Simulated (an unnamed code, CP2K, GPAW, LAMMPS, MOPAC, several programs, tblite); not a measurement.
## What each method gives for Li₂IF (ordering on rocksalt)

An ordered 4-atom cell of Li₂IF on the rocksalt lattice (P4/mmm), relaxed with r2SCAN in the unnamed code, was computed with several methods. The symmetry is P4/mmm (No. 123, tetragonal); a = 3.888 Å, c = 5.178 Å in the conventional setting, 19.57 Å³ an atom. Around F lie 6 Li at 2.59–2.75 Å; around Li lie 2 F at 2.59 Å and 4 I at 2.75 Å; around I lie 6 Li at 2.59–2.75 Å; around Li lie 2 I at 2.59 Å and 4 F at 2.75 Å. No spin polarisation and no zero-point or thermal motion; the cell was built from a prototype and may be hypothetical.

```cif
data_structure
_symmetry_space_group_name_H-M 'P 1'
_symmetry_Int_Tables_number 1
_cell_length_a 3.8884
_cell_length_b 3.8884
_cell_length_c 5.1775
_cell_angle_alpha 90.000
_cell_angle_beta 90.000
_cell_angle_gamma 90.000
_cell_volume 78.28
loop_
_atom_site_label
_atom_site_type_symbol
_atom_site_fract_x
_atom_site_fract_y
_atom_site_fract_z
_atom_site_occupancy
F1 F 0.00000 0.00000 0.00000 1
Li1 Li 0.00000 0.00000 0.50000 1
I1 I 0.50000 0.50000 0.50000 1
Li2 Li 0.50000 0.50000 0.00000 1
```

Gaps and times are for a single point on this cell; volume and bulk modulus come from each method's own relaxation or energy curve at fixed shape, which is too stiff where a cell has free coordinates or axes. Times are rough, from shared hosts (Arm Neoverse V2), and each method has its own mesh and cell size. A double dagger marks a value from a curve with shape and coordinates held. PM6 (MOPAC), PM7 (MOPAC), GFN1-xTB (tblite), GFN2-xTB (tblite) treat a cluster of cells at its zone centre, which samples few k points: where these miss a band edge, the gap comes out too large for that reason alone. Gaps from k meshes are read at a limited set of points (mesh, symmetry points, PBE's band edges), so each method's own least gap may be somewhat smaller. Force fields have no electrons; where one was fitted to this phase, its volume and modulus reflect the fit. xTB and the PM methods were fitted mostly to molecules, and can miss a solid's gap by electronvolts. Minimal bases can be far off for gaps. Curves at held shape can't give the bulk modulus of a layered or molecular crystal, so none is listed. GLLB-SC's gap includes the derivative discontinuity. d marks a direct gap, i an indirect one (no mark: not told apart), a dash a value that wasn't computed or didn't pass its checks.

```
                          method              kind  gap (eV)  own volume (Å³/atom)  bulk modulus (GPa)  atoms computed  processor time
             ffield.eim (LAMMPS)       force field         –                     –                   –               4               –
light PBE (260 eV, its own mesh)  light plane-wave    4.24 d                     –                   –               4             1 s
               GFN1-xTB (tblite)     tight binding      1.57                20.93‡                   –              72               –
                     PM7 (MOPAC)    semi-empirical     12.66                     –                   –              72               –
                     PM6 (MOPAC)    semi-empirical     10.20                     –                   –              72               –
                             PBE         semilocal    4.25 d                 19.85                   –               4           3.8 s
               GFN2-xTB (tblite)     tight binding      3.22                     –                   –              72               –
          PBE/single zeta (GPAW)       small basis    2.67 d                     –                   –               4               –
                  PBE/SZV (CP2K)       small basis    3.12 d                     –                   –               4               –
                          r2SCAN         semilocal    4.81 d                 19.57                   –               4           9.7 s
                  GLLB-SC (GPAW)   model potential      7.15                     –                   –               4               –
                 PBE/DZVP (CP2K)       small basis    4.43 d                20.03‡                   –               4               –
```

Against r2SCAN (4.81 eV) the nearest gap at the points sampled is that of PBE/DZVP (CP2K) (-0.38 eV) and the farthest that of PM7 (MOPAC) (+7.85 eV). r2SCAN is only a yardstick of convenience: semilocal gaps usually lie below measured ones, which GLLB-SC and hybrids aim to mend.

Volumes against r2SCAN's: PBE +1.4 %.

Spin-orbit coupling is left out, which matters wherever the heavy atoms make up the band edges.
